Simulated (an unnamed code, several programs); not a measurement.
CaS (CsCl type), relaxed with r2SCAN in the unnamed code (plane waves, PAW): the symmetry is Pm-3m (No. 221, cubic); a = 3.477 Å in the conventional setting, 21.02 Å³ an atom. Ca has 8 S at 3.01 Å; S has 8 Ca at 3.01 Å. The cell was then scaled with its shape and fractional coordinates held. Computed, not measured; no magnetism was allowed, and whether the structure is a known phase isn't checked.

```csv
V (Å³/atom),E (meV/atom)
19.754,16.89
21.015,0.00
21.646,3.64
22.276,13.85
```

(1) Pass a cubic E = c₀ + c₁u + c₂u² + c₃u³, with u = V − 21.173 Å³, through these points.

(2) Where is the minimum, and what bulk modulus follows?

(3) Predict the energy and the pressure at the withheld volume, 20.385 Å³.

Answers

(1) c₀ = 0.23, c₁ = +2.961, c₂ = 9.318, c₃ = -0.7339 (meV and Å³).

(2) dE/du = 0 at u = -0.156, so V₀ = 21.02 Å³. B = V₀ d²E/dV² = 21.02 × (2c₂ + 6c₃u) = 21.02 × 19.323 = 406 meV/Å³, and 1 meV/Å³ is 0.16022 GPa: 65 GPa. A third-order Birch-Murnaghan fit to all five points gives 21.01 Å³ and 65 GPa.

(3) With u = -0.788: E ≈ 4.04 meV and P = −dE/dV ≈ +2.10 GPa. The run gives 4.00 meV and, from its stress, +2.09 GPa.

Cost: 5 of the runs behind this (r2SCAN single point; inputs of 2 atoms) took 1.2 to 1.3 s of wall time each (median 1.2 s), on 2 threads of Arm Neoverse V1. The hosts were shared, so the times are rough. The unnamed code was a development build.
